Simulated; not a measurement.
# BiPt (zincblende structure)

The computed numbers are results of r²SCAN, scalar-relativistic (no spin polarisation) in a plane-wave PAW code at 500 eV, 10×10×10 k-mesh, Gaussian smearing of 0.05 eV. The datasets are the program's generated set soft_2.

```yaml
crystal:
  lattice:
    - [0.00000, 3.08195, 3.08195]
    - [3.08195, 0.00000, 3.08195]
    - [3.08195, 3.08195, 0.00000]
  atoms:
    - { symbol: Pt, position: [0.00000, 0.00000, 0.00000] }
    - { symbol: Bi, position: [0.25000, 0.25000, 0.25000] }
```

This is a trial structure; measured cells of the compound in the Crystallography Open Database are in space group P63/mmc.

The cell is relaxed to zero pressure at this level.

Path: Γ–X–U | K–Γ–L–W–X, with Γ = (0.000, 0.000, 0.000), X = (-0.500, -0.500, 0.000), U = (-0.375, -0.375, 0.250), K = (-0.375, 0.000, 0.375), L = (0.000, 0.000, 0.500), W = (-0.500, -0.250, 0.250) in reciprocal vectors of the calculation's cell.

Question: Is it a metal or an insulator, and if it has a gap, where are the band edges on this path?

Answer: A metal: bands cross the Fermi level.

Levels between -3 and 5 eV from the Fermi level at the path's named points:
| point | below E_F (eV) | above E_F (eV) |
| --- | --- | --- |
| Γ | -2.83 -2.83 | 2.14 4.13 4.13 4.13 |
| X | -2.75 -2.62 -2.42 -0.50 -0.50 | 4.48 4.79 |
| U and K | -2.82 -2.08 -1.13 | 0.31 4.85 |
| L | -2.77 -2.77 -2.50 | 1.97 1.97 3.42 |
| W | -2.84 -2.64 -1.92 -1.53 -0.21 |  |

The calculation's cell holds 33 valence electrons, an odd number. Without magnetic order each band takes two, so one stays part-filled and the crystal must be a metal. (Only strong correlation, outside this picture, could make a Mott insulator of it.)

Cost: 70 s on 2 threads of Arm Neoverse N1, on a shared host, peak memory 0.55 GiB.

Spin–orbit coupling, which matters for such heavy elements, is left out.
